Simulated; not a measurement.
All cells below were computed with r2SCAN (plane-wave PAW, no spin polarisation, atoms fixed as given).

Question: Which of them gave these results: no gap, pressure 9.6 GPa, largest force 0.86 eV/Å?
A.
Li2ZnSb (500 eV, 5×5×5 mesh on the cell that ran, as a rule the primitive one, cold 0.0269 eV)
```
CELL_PARAMETERS angstrom
-0.05784 3.22701 3.23303
3.07725 -0.07598 3.25117
3.06946 3.23736 -0.06819
ATOMIC_POSITIONS crystal
Zn 0.83905 0.73461 0.72026
Sb 0.50229 0.46972 0.58704
Li 0.03732 0.02382 0.97806
Li 0.28752 0.24369 0.27177
```
B.
SbP (500 eV, 10×10×10 mesh on the cell that ran, as a rule the primitive one, fermi-dirac 0.1 eV)
```
Sb P
1.0
     0.00000    2.84354    2.84354
     2.84354    0.00000    2.84354
     2.84354    2.84354    0.00000
Sb P
1 1
Direct
  0.00000 0.00000 0.00000
  0.50000 0.50000 0.50000
```
C.
MgGeAu (500 eV, 6×6×8 mesh on the cell that ran, as a rule the primitive one, fermi-dirac 0.0571 eV)
```cif
data_structure
_symmetry_space_group_name_H-M 'P-62m'
_symmetry_Int_Tables_number 189
_cell_length_a 6.6383
_cell_length_b 6.6383
_cell_length_c 4.0681
_cell_angle_alpha 90.000
_cell_angle_beta 90.000
_cell_angle_gamma 120.000
_cell_volume 155.25
loop_
_atom_site_label
_atom_site_type_symbol
_atom_site_symmetry_multiplicity
_atom_site_Wyckoff_symbol
_atom_site_fract_x
_atom_site_fract_y
_atom_site_fract_z
_atom_site_occupancy
Au1 Au 2 d 0.66667 0.33333 0.50000 1
Au2 Au 1 a 0.00000 0.00000 0.00000 1
Ge1 Ge 3 f 0.00000 0.42700 0.00000 1
Mg1 Mg 3 g 0.00000 0.75625 0.50000 1
```

Answer: C. The others gave SbP: no gap, -3.3 GPa; Li2ZnSb: no gap, 8.0 GPa.

Origins: MgGeAu, a known structure type with other elements, at an estimated volume; SbP, a known structure type with other elements, at an estimated volume; Li2ZnSb, a known structure type with other elements, at an estimated volume. Caveats for one or more cells: the k mesh is coarse if the cell is a metal.

Cost: 3 timed runs behind this (inputs of 2 to 9 atoms) took 18 s to 3 min of wall time each, on one thread of Arm Neoverse V2. Launch command: `dft run input.yaml --threads 1 --pin off --max-ram 2560MiB --backend cpu --events-out ev --progress --plain --runs-dir out`. The hosts were shared, so the times are rough. The program was a development build.
